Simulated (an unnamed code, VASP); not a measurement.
**Cross-check of Al2W between VASP and the unnamed code**

Aim: how closely do two programs agree when they are given the same cell, functional and k mesh? The cell is taken from a series of runs on this material, whose earlier steps may have relaxed, scaled, displaced or heated it; both programs get it as it stands.

Main program and level: unnamed code; plane waves, with VASP 6.6.1 beside it; PBE.

## (1) The structure

The cell holds 24 atoms: 8 W and 16 Al. Its edges and angles: a = 8.080 Å, b = 5.713 Å, c = 21.142 Å, α = 90.0°, β = 90.0°, γ = 90.0°. It derives from Al. As first built, before any earlier steps moved the atoms or strained the cell (in the runner's words): kind overlayer; added W; how one layer, both faces. Vacuum lies along c.

## (2) the unnamed code: single point, PBE

The unnamed code runs on its default PAW (the set named soft_2) files.

A single point takes one fixed geometry, so differences don't come from the geometry; what else differs is listed under the comparison.

input.yaml reads:

```yaml
crystal:
  lattice:
    - [8.08, 0.0, 0.0]
    - [0.0, 5.713422792, 0.0]
    - [0.0, 0.0, 21.14177849]
  atoms:
    - { symbol: W, position: [0.0, 0.0, 0.668902027] }
    - { symbol: W, position: [0.5, 0.0, 0.668902027] }
    - { symbol: W, position: [0.0, 0.5, 0.668902027] }
    - { symbol: W, position: [0.5, 0.5, 0.668902027] }
    - { symbol: Al, position: [0.25, 0.25, 0.601341216] }
    - { symbol: Al, position: [0.75, 0.25, 0.601341216] }
    - { symbol: Al, position: [0.25, 0.75, 0.601341216] }
    - { symbol: Al, position: [0.75, 0.75, 0.601341216] }
    - { symbol: Al, position: [0.0, 0.0, 0.533780405] }
    - { symbol: Al, position: [0.5, 0.0, 0.533780405] }
    - { symbol: Al, position: [0.0, 0.5, 0.533780405] }
    - { symbol: Al, position: [0.5, 0.5, 0.533780405] }
    - { symbol: Al, position: [0.25, 0.25, 0.466219595] }
    - { symbol: Al, position: [0.75, 0.25, 0.466219595] }
    - { symbol: Al, position: [0.25, 0.75, 0.466219595] }
    - { symbol: Al, position: [0.75, 0.75, 0.466219595] }
    - { symbol: Al, position: [0.0, 0.0, 0.398658784] }
    - { symbol: Al, position: [0.5, 0.0, 0.398658784] }
    - { symbol: Al, position: [0.0, 0.5, 0.398658784] }
    - { symbol: Al, position: [0.5, 0.5, 0.398658784] }
    - { symbol: W, position: [0.25, 0.25, 0.331097973] }
    - { symbol: W, position: [0.75, 0.25, 0.331097973] }
    - { symbol: W, position: [0.25, 0.75, 0.331097973] }
    - { symbol: W, position: [0.75, 0.75, 0.331097973] }
kpoints:
  mp_grid: { grid: [6, 8, 1] }
scf:
  occupations: { method: fermi_dirac, width: 0.05 }
  n_extra_bands: 26
hamiltonian:
  xc: pbe
  pseudopotentials: { kind: paw }
output:
  forces: true
  write_potential: true
  volumetric_format: []
  dos:
    projected:
      site_lists:
        layer_1: [3, 2, 1, 0]
        layer_2: [7, 6, 5, 4]
        layer_3: [8, 9, 10, 11]
        middle: [12, 13, 14, 15]
        other_layers: [16, 17, 18, 19, 20, 21, 22, 23]
    de: 0.05
    e_range: [-30, 12]
    method: { smearing: { sigma: 0.15, scheme: gaussian } }
  eigenstates:
    kpoints:
      - [0.0, 0.0, 0.0]
      - [-0.125, 0.0, 0.0]
      - [-0.25, 0.0, 0.0]
      - [-0.375, 0.0, 0.0]
      - [0.5, 0.0, 0.0]
      - [0.375, 0.0, 0.0]
      - [0.25, 0.0, 0.0]
      - [0.125, 0.0, 0.0]
      - [0.0, 0.1, 0.0]
      - [0.0, 0.2, 0.0]
      - [0.0, 0.3, 0.0]
      - [0.0, 0.4, 0.0]
      - [0.0, 0.5, 0.0]
      - [0.0, -0.4, 0.0]
      - [0.0, -0.3, 0.0]
      - [0.0, -0.2, 0.0]
      - [0.0, -0.1, 0.0]
    e_range: [-8.0, 4.0]
    unfold:
      supercell_matrix: [[2, 0, 0], [0, 2, 0], [0, 0, 1]]
      layers:
        axis: 3
        edges: [0.141899, 0.432438, 0.432538, 0.567459, 0.567559, 0.858099]
```

On the command line:

```console
$ dft run input.yaml --threads 4 --pin off --max-ram 14336MiB --backend cpu --events-out ev --progress --plain --runs-dir out
```

Numbers of over 12 decimals in the logs are rounded to 6 here.

Output:

```text
scf.n_extra_bands = 26 over 80 filled bands (N_el = 160.0): the run solves 106 bands
Engine: dft, aarch64-unknown-linux-gnu
Pseudopotentials: kind: paw
Pseudopotential: W, paw, valence charge 14, recommended cutoff 420 eV (normal), W.paw
Pseudopotential: Al, paw, valence charge 3, recommended cutoff 420 eV (normal), Al.paw
Functional definition: PBE
  parameter kappa = 0.804
  parameter beta = 0.066725
  exchange = pbe_x(kappa = kappa, mu = beta*pi^2/3)
  correlation = pbe_c(beta = beta)
Crystal: 24 atoms, lattice volume = 975.999 Å³
Basis set: ecut = 420 eV, 19159 PW (Γ), exchange–correlation on 120×80×288 points (8 copies of the dense FFT grid, shifted against one another)
Bands: 106, of which v1, the nominal top of the filled ones, is band 80 counted from 1 (79 counted from 0)
Symmetry: 32 space group operations
Space group: Pmmn (ITA 59), of the structure as read, at distance tolerance 9.9e-5 Å
k-points: 20 of 48
Non-local potential: W, projectors of the file, l = 0: 3, l = 1: 2, l = 2: 2, l = 3: 1
Non-local potential: Al, projectors of the file, l = 0: 2, l = 1: 2, l = 2: 1
PAW form: soft (Blöchl's): semilocal exchange-correlation on the pseudo side does not see the compensation charge
PAW one-centre angular grid: W, 590 points (default); XC on 64 Gauss nodes
PAW one-centre angular grid: Al, 110 points (default); XC on 64 Gauss nodes
Initial density: superposition of atomic densities (neutral atoms: chi_scale 0, normalization atom), corrected by the library's trained network
Initial wavefunctions: pseudopotential atomic-orbital guess
Functional: x = pbe(κ = 0.804, μ = 0.219515), c = pbe(β = 0.066725)
SCF iter   1: F=—  HF=-91655.236354 eV  |F-HF|=—  |Δ(HF+E_count)|=         —  Δρ=3.90e-3  dr2=2.27e-1  ethr=1.77e-3  ⟨swp⟩=9.6  Hψ=10630  notcnv=0  defer=7
preconditioner: auto → LDOS  [metal: Δε(μ)=0.012 eV  Ē_g=4.343 eV  σ=0.050 eV  W_gap=0.06  n_scr=142 (ndim 8)  ℏωp=11.6 eV  f_vac=0.463  D(μ)=26.18/eV (n_scr^D=162)  β→1.0]
SCF iter   2: F=—  HF=-91655.215223 eV  |F-HF|=—  |Δ(HF+E_count)|=   2.11e-2  Δρ=2.49e-3  dr2=7.99e-2  ethr=1.42e-4  ⟨swp⟩=2.9  Hψ=4646  notcnv=0  defer=83
SCF iter   3: F=—  HF=-91655.205988 eV  |F-HF|=—  |Δ(HF+E_count)|=   9.23e-3  Δρ=5.56e-4  dr2=3.48e-3  ethr=4.99e-5  ⟨swp⟩=2.1  Hψ=3420  notcnv=0  defer=83
SCF iter   4: F=—  HF=-91655.206890 eV  |F-HF|=—  |Δ(HF+E_count)|=   9.01e-4  Δρ=1.88e-4  dr2=4.21e-4  ethr=2.18e-6  ⟨swp⟩=2.5  Hψ=3427  notcnv=0  defer=83
SCF iter   5: F=—  HF=-91655.207061 eV  |F-HF|=—  |Δ(HF+E_count)|=   1.71e-4  Δρ=7.64e-5  dr2=8.26e-5  ethr=2.63e-7  ⟨swp⟩=2.9  Hψ=3878  notcnv=0  defer=83
SCF iter   6: F=—  HF=-91655.207263 eV  |F-HF|=—  |Δ(HF+E_count)|=   2.02e-4  Δρ=2.16e-5  dr2=1.08e-5  ethr=5.16e-8  ⟨swp⟩=2.1  Hψ=3441  notcnv=0  defer=79
SCF iter   7: F=—  HF=-91655.207268 eV  |F-HF|=—  |Δ(HF+E_count)|=   4.75e-6  Δρ=5.96e-6  dr2=5.58e-7  ethr=6.74e-9  ⟨swp⟩=2.2  Hψ=2883  notcnv=0  defer=79
SCF iter   8: F=-91655.207269 eV  HF=-91655.207269 eV  |F-HF|=3.76e-8  |Δ(HF+E_count)|=   8.46e-7  Δρ=1.89e-6  dr2=9.42e-8  ethr=6.25e-11  ⟨swp⟩=21.7  Hψ=18804  notcnv=0
SCF 1 converged in 8 iterations: F = -91655.207269 eV  dr2 = 9.42e-8
  greatest PAW one-centre occupation: 1.000 electrons in one spin orbital (limit 2), on the W atom at site 23 (counted from 0), in its partial waves of l = 0
NSCF: frozen V_eff on 17 k-points
WARN: The output density's exchange-correlation potential varies sharply where the density is thin. Do not read a vacuum level from v_tot or v_xc, or from such a field of the output density. On a cell that repeats whose density bears no net charge and no dipole along the vacuum's axis use v_es (v_loc + v_h of the components); under efield.dipole_correction with no amplitude use v_es + v_field, which holds any externa [...]
SCF converged after 8 iterations
Free energy (F): -91655.207269 eV
Harris-Foulkes:  -91655.207269 eV  (|F-HF|=3.76e-8)
Internal energy: -91654.986365 eV  (E = F + TS)
E sigma→0 (E₀):  -91655.096817 eV
Entropy (-TS):   -0.220903 eV (-9.204 meV/atom)
Fermi energy:    2.306401 eV
--- Per-component energies (eV) ---
  E_band       = -2945.486469
  E_kinetic    = 3892.905950
  E_local      = -53459.838008  (includes V_loc(G=0)·N_el)
  E_nonlocal   = 187.400875
  E_hartree    = 24904.544492
  E_xc         = -2727.848421
  E_vxc        = -2316.303437  (∫ρ·V_xc dr)
  E_paw        = -75978.011830  (= ΣΔE_a)
  E_vpaw       = -1058.769460  (= ΣTr[D̂ρ^β])
  E_aug_tail   = -0.000515  (compensation charges beyond the density's cutoff)
  E_ewald      = 11525.861092
  E_smearing   = -0.220903  (= −TS)
  E_closure    = -0.000000  (closes the sum)
  Σ components = -91655.207269   (vs F -91655.207269, Δ=0.00e0)
--- Forces (eV/Å), atoms counted from 1 ---
  atom   1  W      0.00000000    -0.00000000    -2.30697805
  atom   2  W     -0.00000000    -0.00000000    -2.30697805
  atom   3  W      0.00000000     0.00000000    -2.30697805
  atom   4  W      0.00000000     0.00000000    -2.30697805
  atom   5  Al    -0.00000000     0.00000000     1.36950905
  atom   6  Al     0.00000000     0.00000000     1.36950905
  atom   7  Al     0.00000000    -0.00000000     1.36950905
  atom   8  Al    -0.00000000    -0.00000000     1.36950905
  atom   9  Al     0.00000000     0.00000000     0.54266462
  atom  10  Al     0.00000000    -0.00000000     0.54266462
  atom  11  Al     0.00000000     0.00000000     0.54266462
  atom  12  Al     0.00000000    -0.00000000     0.54266462
  atom  13  Al    -0.00000000    -0.00000000    -0.54266462
  atom  14  Al    -0.00000000     0.00000000    -0.54266462
  atom  15  Al     0.00000000    -0.00000000    -0.54266462
  atom  16  Al     0.00000000     0.00000000    -0.54266462
  atom  17  Al     0.00000000    -0.00000000    -1.36950905
  atom  18  Al    -0.00000000    -0.00000000    -1.36950905
  atom  19  Al     0.00000000     0.00000000    -1.36950905
  atom  20  Al     0.00000000    -0.00000000    -1.36950905
  atom  21  W      0.00000000     0.00000000     2.30697805
  atom  22  W      0.00000000     0.00000000     2.30697805
  atom  23  W      0.00000000     0.00000000     2.30697805
  atom  24  W     -0.00000000     0.00000000     2.30697805
  max |Σ_I F_I| component: 4.44e-16 eV/Å
--- Band table (eV; the first three rows and the last of 20) ---
  k-point 0: bands = [... 76 lower, 2.1122, 2.1829, 2.3041, 2.3041, 2.3990, 2.3990, 2.5174, 2.6808, ... 22 higher]
  k-point 1: bands = [... 76 lower, 2.1582, 2.2099, 2.2207, 2.2851, 2.4246, 2.4246, 2.5061, 2.6980, ... 22 higher]
  k-point 2: bands = [... 76 lower, 2.1330, 2.1668, 2.3300, 2.3427, 2.4001, 2.4527, 2.4527, 2.7439, ... 22 higher]
  k-point 19: bands = [... 76 lower, 1.8446, 1.8446, 1.8446, 1.8446, 1.9947, 1.9947, 1.9947, 1.9947, ... 22 higher]
```

Run time: 80 s. Hardware: 4 threads of Arm Neoverse V1, shared host; peak memory 3.3 GiB.

The column dr2 measures how far the density is from self-consistency, as an energy; F and HF (Harris–Foulkes) agree once it is small.

(Part 1 of 2 ends here.)

[Lines on the potential files, build, host, timing and source positions are cut from VASP's logs without a mark.]

[Logs are printed without paths, hosts, clocks, repeated set-up lines and the standing remarks that a program may print on its own settings, such as how far it seeks lower states.]

[Hosts, paths, dates, database ids (printed as entryN), source tags and the programs' standing remarks are cut or masked in the printed files.]

[VASP runs that did not converge can be left out without a line of their own.]
